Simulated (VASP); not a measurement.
# B (P6/mmm) in VASP: notebook, part 2 of 2

VASP 6.6.1.

### 3 Single point, RPBE

This run uses another cell than the first one, of 7.61 Å³/atom, 1.120 times its volume.

INCAR reads:

```
PREC     = Accurate       # precision mode
ENCUT    = 520            # plane-wave cutoff, eV
EDIFF    = 1E-6           # SCF threshold, eV
ISMEAR   = -1             # smearing method
SIGMA    = 0.1            # smearing width, eV
LREAL    = False          # projectors in reciprocal space
LASPH    = True           # aspherical terms in the spheres
NELM     = 60             # most SCF steps
ALGO     = Normal         # electronic algorithm
ISIF     = 2              # what is computed and relaxed
LWAVE    = False          # write WAVECAR
LCHARG   = False          # write CHGCAR
GGA      = RP             # functional
NBANDS   = 12             # bands
```

KPOINTS reads:

```
Automatic mesh
0
Gamma
  14 14 12
```

POSCAR reads:

```
B
1.0
    2.9891272700      0.0000000000      0.0000000000
   -1.4945636350      2.5886601510      0.0000000000
    0.0000000000      0.0000000000      2.9521493930
B
3
Direct
    1.0000000000      0.0000000000      0.0000000000
    0.3333333333      0.6666666667      0.5000000000
    0.6666666667      0.3333333333      0.5000000000
```

Potentials or basis: VASP PAW PBE potentials, release 64 (B).

On the command line:

```bash
cat potpaw_PBE.64/B/POTCAR > POTCAR
mpirun -np 1 vasp_std > vasp.out
```

OUTCAR:

```text
PREC = Accurate
   ENCUT = 520
   EDIFF = 1E-6
   ISMEAR = -1
   LREAL = False
   LASPH = True
   NELM = 60
   ISIF = 2
   GGA = RP

 ion  position               nearest neighbor table
   1  0.000  0.000  0.000-
   2  0.333  0.667  0.500-   3 1.73   3 1.73   3 1.73
   3  0.667  0.333  0.500-   2 1.73   2 1.73   2 1.73

  LATTYP: Found a hexagonal cell.
 ALAT       =     2.9891272700
 C/A-ratio  =     0.9876292062

  Lattice vectors:

 A1 = (   2.9891272700,   0.0000000000,   0.0000000000)
 A2 = (  -1.4945636350,   2.5886601510,   0.0000000000)
 A3 = (   0.0000000000,   0.0000000000,   2.9521493930)

Analysis of symmetry for initial positions (statically):
=====================================================================
 Subroutine PRICEL returns:
 Original cell was already a primitive cell.

 Routine SETGRP: Setting up the symmetry group for a
 hexagonal supercell.

 Subroutine GETGRP returns: Found 24 space group operations
 (whereof 24 operations were pure point group operations)
 out of a pool of 24 trial point group operations.

The static configuration has the point symmetry D_6h.

Analysis of symmetry for dynamics (positions and initial velocities):
=====================================================================
 Subroutine PRICEL returns:
 Original cell was already a primitive cell.

 Routine SETGRP: Setting up the symmetry group for a
 hexagonal supercell.

 Subroutine GETGRP returns: Found 24 space group operations
 (whereof 24 operations were pure point group operations)
 out of a pool of 24 trial point group operations.

The dynamic configuration has the point symmetry D_6h.

 Subroutine INISYM returns: Found 24 space group operations
 (whereof 24 operations are pure point group operations),
 and found     1 'primitive' translations

----------------------------------------------------------------------------------------

                                     Primitive cell

  volume of cell :      22.8432

  direct lattice vectors                    reciprocal lattice vectors
[... 121 lines left out ...]
  energy-cutoff  :      520.00
  volume of cell :       22.84
 maximum number of plane-waves:       635
 NGX is ok and might be reduce to    24
   NGX = 11   NGY = 11   NGZ = 11

 number of electron       9.0000000 magnetization

 Free energy of the ion-electron system (eV)
  ---------------------------------------------------
  ext. energy  EPLUGINS =         0.00000000
  ---------------------------------------------------
  free energy    TOTEN  =       -15.99286448 eV

  energy without entropy =      -15.97812078  energy(sigma->0) =      -15.98549263

 E-fermi :   6.8477     XC(G=0): -11.8001

 val. band max:        6.8414336025   @ k =   0.2143   0.1429   0.5000
 cond. band min:       6.8634963918   @ k =   0.2857   0.1429   0.2500
 fundamental gap:      0.0220627893
 Fermi energy:         6.8476648227

 k-point     1 :       0.0000    0.0000    0.0000
  band No.  band energies     occupation
      1      -8.8139      2.00000
      2       3.1589      2.00000
      3       5.9785      1.99966
      4       5.9785      1.99966
      5       7.8400      0.00010
      6       7.8400      0.00010
      7       8.1678      0.00000
      8      15.0610      0.00000
      9      15.8135      0.00000
     10      16.7236      0.00000
     11      18.0224      0.00000
     12      19.3983      0.00000
[... 331 lines left out ...]
 k-point    24 :       0.3571    0.2857    0.0000
  band No.  band energies     occupation
      1      -3.3991      2.00000
      2      -3.2164      2.00000
      3      -2.0956      2.00000
      4       9.1037      0.00000
      5       9.6424      0.00000
      6      10.0030      0.00000
      7      10.8117      0.00000
      8      11.8100      0.00000
      9      12.1977      0.00000
     10      15.8579      0.00000
     11      17.4471      0.00000
     12      21.0904      0.00000

 [... further k-points ...]

------------------------ aborting loop because EDIFF is reached ----------------------------------------

  FORCE on cell =-STRESS in cart. coord.  units (eV):
  Direction    XX          YY          ZZ          XY          YZ          ZX
  --------------------------------------------------------------------------------------
  -------------------------------------------------------------------------------------
  Total       -3.3936825     -3.3936825     -1.8481586      0.0000000      0.0000000      0.0000000
  in kB     -238.0257905   -238.0257905   -129.6259795      0.0000000      0.0000000      0.0000000
  external PRESSURE =    -201.8925201 kB  Pullay stress =       0.0000000 kB

 VOLUME and BASIS-vectors are now :
 -----------------------------------------------------------------------------
  energy-cutoff  :      520.00
  volume of cell :       22.84
      direct lattice vectors                 reciprocal lattice vectors
     2.989127270  0.000000000  0.000000000     0.334545809  0.193150113  0.000000000
    -1.494563635  2.588660151  0.000000000     0.000000000  0.386300225  0.000000000
     0.000000000  0.000000000  2.952149393     0.000000000  0.000000000  0.338736245

 POSITION                                       TOTAL-FORCE (eV/Angst)
 -----------------------------------------------------------------------------------
      0.00000      0.00000      0.00000         0.000000      0.000000      0.000000
     -0.00000      1.72577      1.47607        -0.000000      0.000000      0.000000
      1.49456      0.86289      1.47607         0.000000      0.000000      0.000000
 -----------------------------------------------------------------------------------
    total drift:                                0.000000     -0.000000      0.000000

  FREE ENERGIE OF THE ION-ELECTRON SYSTEM (eV)
  ---------------------------------------------------
  free  energy   TOTEN  =       -15.9928644804 eV

  energy  without entropy=      -15.9781207844  energy(sigma->0) =      -15.98549263
```

stdout:

```text
POSCAR found type information on POSCAR B
 POSCAR found :  1 types and       3 ions
 scaLAPACK will be used
 -----------------------------------------------------------------------------
|                                                                             |
|                                                                             |
|     You enforced a specific xc type in the INCAR file but a different       |
|     I HOPE YOU KNOW WHAT YOU ARE DOING!                                     |
|                                                                             |
 -----------------------------------------------------------------------------

 LDA part: xc-table for (Slater+PW92), standard interpolation
 POSCAR, INCAR and KPOINTS ok, starting setup
 FFT: planning ... GRIDC
 FFT: planning ... GRID_SOFT
 FFT: planning ... GRID
 WAVECAR not read
 entering main loop
```

It took 19 s on 1 thread of Intel Xeon Platinum 8259CL at 2.50GHz (Skylake/Cascade Lake), shared host; peak memory 0.15 GiB.

Results:

- Free energy: -15.9929 eV
- Pressure: -20.2 GPa
- Band gap on the k mesh: none (metal or under the smearing width)

Levels at points of the mesh, in eV from the Fermi level:
| k point | band 2 | band 3 | band 4 | band 5 | band 6 | band 7 |
| --- | --- | --- | --- | --- | --- | --- |
| (0.00, 0.00, 0.00) | -3.69 | -0.87 | -0.87 | 0.99 | 0.99 | 1.32 |
| (0.50, 0.00, 0.00) | -11.08 | -4.82 | 0.76 | 1.16 | 1.59 | 4.39 |
| (0.00, 0.00, 0.50) | -11.15 | -0.12 | -0.12 | 3.60 | 3.60 | 6.33 |
| (0.50, 0.00, 0.50) | -8.19 | -6.66 | -5.96 | -2.88 | 1.60 | 3.31 |

Caveat: so large a pressure means that the cell lies far from this level's equilibrium, or that cutoff or potentials fall short; the potentials were made for another functional, which shifts forces and pressure.

### 4 Single point, RPBE

This run uses another cell than the first one, of 7.07 Å³/atom, 1.040 times its volume.

INCAR reads:

```
SYSTEM = B
  ALGO = Fast
  EDIFF = 1E-6
  ENCUT = 520
  GGA = RP
  ISIF = 2
  ISMEAR = -1
  LASPH = .TRUE.
  LCHARG = .FALSE.
  LREAL = .FALSE.
  LWAVE = .FALSE.
  NBANDS = 12
  NELM = 80
  PREC = Accurate
  SIGMA = 0.1
```

KPOINTS reads:

```
k-points
0
G
  14 14 12
  0 0 0
```

POSCAR reads:

```
B
1.0
    2.9161924341      0.0000000000      0.0000000000
   -1.4580962171      2.5254967303      0.0000000000
    0.0000000000      0.0000000000      2.8801168189
B
3
Direct
    1.0000000000      0.0000000000      0.0000000000
    0.3333333333      0.6666666667      0.5000000000
    0.6666666667      0.3333333333      0.5000000000
```

On the command line:

```bash
cat potpaw_PBE.64/B/POTCAR > POTCAR
mpirun -np 1 vasp_std > vasp.out
```

It took 20 s on 1 thread of Intel Xeon Platinum 8259CL at 2.50GHz (Skylake/Cascade Lake), shared host; peak memory 0.15 GiB.

It converged, with:

```
Free energy            : -16.1402 eV
Pressure               : -8.1 GPa
Band gap on the k mesh : none (metal or under the smearing width)
```

Stress tensor (GPa, compression positive):
```
-9.33  0.00  0.00
 0.00 -9.33  0.00
 0.00  0.00 -5.79
```

Levels at points of the mesh, in eV from the Fermi level:
| k point | band 2 | band 3 | band 4 | band 5 | band 6 | band 7 |
| --- | --- | --- | --- | --- | --- | --- |
| (0.00, 0.00, 0.00) | -3.99 | -0.95 | -0.95 | 0.96 | 0.96 | 1.81 |
| (0.50, 0.00, 0.00) | -11.60 | -5.16 | 1.15 | 1.16 | 1.59 | 4.73 |
| (0.00, 0.00, 0.50) | -11.78 | -0.13 | -0.13 | 3.79 | 3.79 | 6.52 |
| (0.50, 0.00, 0.50) | -8.40 | -7.19 | -6.17 | -3.08 | 1.60 | 3.67 |

Caveat: the PAW data sets were made with another functional, which shifts forces and pressure a little.

### 5 The runs side by side

```tsv
cell	k mesh	gap on the mesh (eV)	pressure (GPa)
P6/mmm, 6.8 Å³/atom	17 × 17 × 15	none	-0.1
P6/mmm, 7.61 Å³/atom	14 × 14 × 12	none	-20.2
P6/mmm, 7.07 Å³/atom	14 × 14 × 12	none	-8.1
```

Alike in all rows: task single point; level RPBE; potentials or basis VASP PAW PBE potentials, release 64 (B); no spin polarisation; cutoff (eV) 520; smearing fermi-dirac 0.1 eV.

Every run on the cell as given and a fine mesh finds a metal.

Caveats: the PAW data sets were made with another functional, which shifts forces and pressure a little (some runs); so large a pressure means that the cell lies far from this level's equilibrium, or that cutoff or potentials fall short (some runs); the potentials were made for another functional, which shifts forces and pressure (some runs).

Absolute energies hang on the potentials; compare differences alone.
